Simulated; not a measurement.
The calculation used an electronic-structure code, DFT PBE, scalar-relativistic, plane waves, PAW. Settings: cutoff 420 eV, Γ-centred meshes spaced at most about 0.3 Å⁻¹, and about 0.25 Å⁻¹ or finer for metals (2π included), Gaussian smearing. No spin polarisation in the final relaxations.

All energies are static (0 K, no zero-point motion). All come from trial cells, and lower structures may exist.

Problem. Which of these relaxed structures of BeBr3 is the lowest in energy?
A.

```
Be Br
1.0
    11.19655    0.00000    0.00000
    -5.59827    9.69650    0.00000
     0.00000    0.00000    3.00107
Be Br
2 6
Direct
  0.66667 0.33333 0.75000
  0.33333 0.66667 0.25000
  0.23412 0.46825 0.75000
  0.53175 0.76588 0.75000
  0.23412 0.76588 0.75000
  0.76588 0.53175 0.25000
  0.46825 0.23412 0.25000
  0.76588 0.23412 0.25000
```

B.

```
Be Br
1.0
     5.16449    0.00000    0.00000
    -2.58225    4.47258    0.00000
     0.00000    0.00000    4.36085
Be Br
1 3
Direct
  0.00000 0.00000 0.00000
  0.00000 0.00000 0.50000
  0.33333 0.66667 0.00000
  0.66667 0.33333 0.00000
```

Solution. A. It has space group P6_3/mmc (No. 194); the next, B, with space group P6/mmm (No. 191), lies 0.30 eV/atom higher. Counting Br atoms around Be (those within 1.25 times the shortest such distance or 1.15 times the sum of covalent radii), the lowest has Be 6 and the next has Be 2.

Weakly bound directions are ill-defined at this level, which has no dispersion term (P6_3/mmc, P6/mmm), and this can change margins and order among such cells. In P6/mmm an odd number of electrons in the primitive cell allows no gap without spin; a larger cell or a magnetic state could open one. A magnetic state wasn't ruled out in cells without spin, among them P6/mmm. Cells relaxed within their symmetry can be saddle points. Some candidate types were left out of the draw beforehand, so a known form may be missing.

Cost: of two of the runs behind this (PBE cell relaxation; inputs of 4 to 8 atoms), the shorter took 11 s of wall time and the longer 2.5 min, on one thread of Intel Xeon 6975P-C (Granite Rapids). Launch command: `dft run input.yaml --threads 1 --pin off --max-ram 2560MiB --backend cpu --events-out ev --progress --plain --runs-dir out`. The hosts were shared, so the times are rough. The program was a development build.
